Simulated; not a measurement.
Below is a relaxed structure of Ge. The cell was found from a structure generator's guess, not taken from experiment.

The calculation used an electronic-structure code, DFT PBE, scalar-relativistic, plane waves, PAW. Cutoff 420 eV, Γ-centred mesh, Gaussian smearing, no spin polarisation.

```
CELL_PARAMETERS angstrom
2.71083 0.00000 0.00000
0.00000 2.71083 0.00000
0.00000 0.00000 2.71083
ATOMIC_POSITIONS crystal
Ge 0.50000 0.50000 0.50000
```

Energies count from the standard state of Ge at the same level.

Problem. What space group does it have?

Solution. Pm-3m (No. 221), the simple cubic type. Conventional cell: a = 2.711 Å. Ge has 6 Ge at 2.71 Å.

Problem. How far does it lie from the standard state of Ge?

Solution. +0.24 eV/atom. So it is a metastable form at best.

Problem. Is it a metal?

Solution. Yes, bands cross the Fermi level on the 20×20×20 mesh.

The last run used a 20×20×20 mesh for its 1-atom cell and Gaussian smearing of 0.10 eV. A later test with randomly moved atoms ended 2 meV/atom lower, in Pnma at a loose tolerance, which is no clear verdict on its stability.

Wall time of the runs, where recorded: PBE single point (4 atoms), 8.8 s; PBE cell relaxation (2 runs), 3.6 to 4 min each. They ran on one thread of Arm Neoverse V1. The times give a sense of scale, and aren't a controlled comparison. The hosts were shared, so the times are rough. The program was a development build.
